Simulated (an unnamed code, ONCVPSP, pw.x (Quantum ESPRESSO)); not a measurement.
**Co (Z = 27): does the ONCV potential hold in the solid?**

| Item | Value |
| --- | --- |
| Element | cobalt |
| Generator | ONCVPSP 4.0.1.1 (patched build) |
| Type | optimised norm-conserving Vanderbilt (ONCV) |
| Functional | PBE |
| Relativity | scalar-relativistic |
| Frozen core | [Ar] |
| Valence charge | 9 |
| Reference configuration | 3d7 4s2 |
| Partial waves | 4s: rc 2.50 bohr, ncon 5, nbas 8, qcut 2.9 1/bohr, 2 projectors, debl 1.4 Ha; p scattering state at 0.06 Ha: rc 2.10 bohr, ncon 4, nbas 9, qcut 3.8 1/bohr, 2 projectors, debl 0.4 Ha; 3d: rc 1.40 bohr, ncon 4, nbas 9, qcut 11.9 1/bohr, 1 projector |
| Local potential | polynomial inside 1.10 bohr (lpopt 2, dvloc0 1 Ha) |
| Core correction | Teter function, fcfact 2, rcfact 1.65 |

Atomic tests: cutoffs needed: 53 Ha and 60 Ha (the cutoffs (Ha) at which the residual kinetic energy of the hardest occupied pseudo-wave falls to 1 and 0.1 mHa per electron); ghost test: no bound ghost flagged; GHOST(+) flagged for s at 61.0 eV; largest excitation error: -299 meV (all-electron minus pseudo) for 3d6 4s0, out of 4 test configurations.

Crystal test: bcc Co in pw.x 7.5, no spin, 17³ k-points, Fermi–Dirac smearing 0.01 Ry, cutoffs 140/560 Ry. The reference is all-electron LAPW (unnamed code) with the same functional, mesh and smearing; V0 and B0 come from Birch–Murnaghan fits to the pressures at five volumes. Errors are pseudo minus all-electron; Δ is the rms difference of the E(V) curves that follow from these fits, minima aligned, over ±6 % about the mean V0. Mesh and smearing are coarse, so the numbers serve the comparison and aren't converged zero-temperature values; the lattice is a test structure that the element need not adopt. Spin polarisation and strong correlation are left out, which matters for this element.

All-electron: a0 = 2.768 Å (V0 = 10.61 Å³/atom), B0 = 232.6 GPa.

Q: How far does the potential miss the all-electron equation of state?

A: mean pressure error (GPa): -1.68; a0 (Å): 2.762; a0 error (%): -0.24; B0 error (%): +0.0; Δ (meV/atom): 3.9. The largest radius (2.50 bohr) exceeds half the bond length (2.27 bohr), so the spheres overlap, which is one possible source of error among others.

| V (Å³/atom) | P all-electron (GPa) | P pseudo (GPa) |
| --- | --- | --- |
| 10.087 | 13.21 | 11.09 |
| 10.353 | 6.01 | 4.17 |
| 10.618 | -0.22 | -1.83 |
| 10.883 | -5.61 | -7.07 |
| 11.149 | -10.27 | -11.64 |

Q: At the middle volume, how do free energy and pressure move when the wave cutoff is lowered (ecutrho kept at four times it)?

A:

```json
{"cutoff (Ry)": "63", "shift of F (meV/atom)": "+24869.8", "shift of P (GPa)": "-1289.36"}
{"cutoff (Ry)": "84", "shift of F (meV/atom)": "+3288.1", "shift of P (GPa)": "-308.41"}
{"cutoff (Ry)": "112", "shift of F (meV/atom)": "+76.0", "shift of P (GPa)": "-14.03"}
```

The run at the middle volume (165 k-points, 8 iterations) took about 18 s on one core of a shared host (AMD EPYC 9R45 96-Core Processor, 96 threads, 376 GiB, load 35).
